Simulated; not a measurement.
# SrScCuS3: further runs on the relaxed cell

One table from this session's results is given with a row withheld; the runs are named, their logs left out.

Method: DFT PBE, scalar-relativistic, plane waves, PAW.

## The system as given

It takes space group Cmcm (No. 63, orthorhombic). The conventional cell has a = 3.839 Å, b = 12.965 Å, c = 9.780 Å, α = 90.00°, β = 90.00°, γ = 90.00°. Around Sr (site symmetry m2m) lie 8 S at 2.97 to 3.38 Å. Sc (site symmetry 2/m) has 6 S at 2.63 Å as nearest neighbours. Cu (site symmetry m2m) has 4 S at 2.30 to 2.33 Å as nearest neighbours. Around S (site symmetry m) lie 1 Cu at 2.30 Å and 2 Sc at 2.63 Å and 2 Sr at 3.09 Å. S (site symmetry m2m) is surrounded by 2 Cu at 2.33 Å and 2 Sc at 2.63 Å and 2 Sr at 2.97 Å.

Structure file:

```cif
data_structure
_symmetry_space_group_name_H-M 'P 1'
_symmetry_Int_Tables_number 1
_cell_length_a 6.7604
_cell_length_b 6.7604
_cell_length_c 9.7805
_cell_angle_alpha 90.000
_cell_angle_beta 90.000
_cell_angle_gamma 147.014
_cell_volume 243.36
loop_
_atom_site_label
_atom_site_type_symbol
_atom_site_fract_x
_atom_site_fract_y
_atom_site_fract_z
_atom_site_occupancy
Sr1 Sr 0.25101 0.74899 0.25000 1
Sr2 Sr 0.74899 0.25101 0.75000 1
Sc1 Sc 0.00000 0.00000 0.50000 1
Sc2 Sc 0.00000 0.00000 0.00000 1
Cu1 Cu 0.52813 0.47187 0.25000 1
Cu2 Cu 0.47187 0.52813 0.75000 1
S1 S 0.63186 0.36814 0.44125 1
S2 S 0.36814 0.63186 0.55875 1
S3 S 0.63186 0.36814 0.05875 1
S4 S 0.36814 0.63186 0.94125 1
S5 S 0.92603 0.07397 0.25000 1
S6 S 0.07397 0.92603 0.75000 1
```

This cell was relaxed beforehand with the same method: volume 20.28 Å³/atom, gap on the mesh 0.93 eV.

Set-up of the first run:

input.yaml

```yaml
crystal:
  lattice:
    - [1.9192710486, -6.4822662485, 0.0]
    - [1.9192710486, 6.4822662485, 0.0]
    - [0.0, 0.0, 9.7804547657]
  atoms:
    - { symbol: Sr, position: [0.2510115702, 0.7489884298, 0.25] }
    - { symbol: Sr, position: [0.7489884298, 0.2510115702, 0.75] }
    - { symbol: Sc, position: [0.0, 0.0, 0.5] }
    - { symbol: Sc, position: [0.0, 0.0, 0.0] }
    - { symbol: Cu, position: [0.5281332258, 0.4718667742, 0.25] }
    - { symbol: Cu, position: [0.4718667742, 0.5281332258, 0.75] }
    - { symbol: S, position: [0.6318557668, 0.3681442332, 0.4412531425] }
    - { symbol: S, position: [0.3681442332, 0.6318557668, 0.5587468575] }
    - { symbol: S, position: [0.6318557668, 0.3681442332, 0.0587468575] }
    - { symbol: S, position: [0.3681442332, 0.6318557668, 0.9412531425] }
    - { symbol: S, position: [0.9260284711, 0.0739715289, 0.25] }
    - { symbol: S, position: [0.0739715289, 0.9260284711, 0.75] }
basis:
  ecutwfc: 420
kpoints:
  mp_grid: { grid: [8, 8, 4] }
hamiltonian:
  xc: pbesol
scf:
  occupations: { method: gaussian, width: 0.02 }
output:
  forces: true
  stress: true
  eigenvalues: true
relax:
  adjacent_minimum: "off"
  f_tol: 0.005
  max_steps: 50
  cell: { stress_tol: 0.05 }
```

On the command line:

```sh
$ dft run input.yaml --threads 4 --pin off --max-ram 10240MiB --backend cpu --events-out ev --progress --plain --runs-dir out
```

Steps of the session up to this table: The cell under PBEsol; Relaxing with PBE+D3(BJ); Relaxing with LDA; The cell under r2SCAN.

One table of the session follows, with a row left open; its other results are not shown here.

It belongs to the step «One structure, several functionals». 

```
functional  a (Å)  b (Å)  c (Å)  volume (Å³/atom)  gap on the mesh (eV)
       PBE  6.760  6.760  9.780             20.28                  0.93
    PBEsol  6.640  6.640  9.616             19.28                  0.80
PBE+D3(BJ)      ?      ?      ?                 ?                     ?
       LDA  6.562  6.562  9.510             18.64                  0.71
    r2SCAN  6.731  6.731  9.745             20.05                  1.15
```

**Question.** Estimate the row for PBE+D3(BJ).

As computed: a (Å): 6.641; b (Å): 6.641; c (Å): 9.617; volume (Å³/atom): 19.32; gap on the mesh (eV): 0.89. In the column «a (Å)» it lies between PBEsol (6.640) and r2SCAN (6.731).

Wall time of the runs with 12 atoms in the input, where recorded: PBE cell relaxation, 3.5 min; LDA cell relaxation, 4.2 min; PBE+D3(BJ) cell relaxation, 4.2 min; PBEsol cell relaxation, 4.4 min; r2SCAN cell relaxation, 6.7 min. They ran on 4 threads of Arm Neoverse N1. The times give a sense of scale, and aren't a controlled comparison. The hosts were shared with other jobs. The program was a development build.
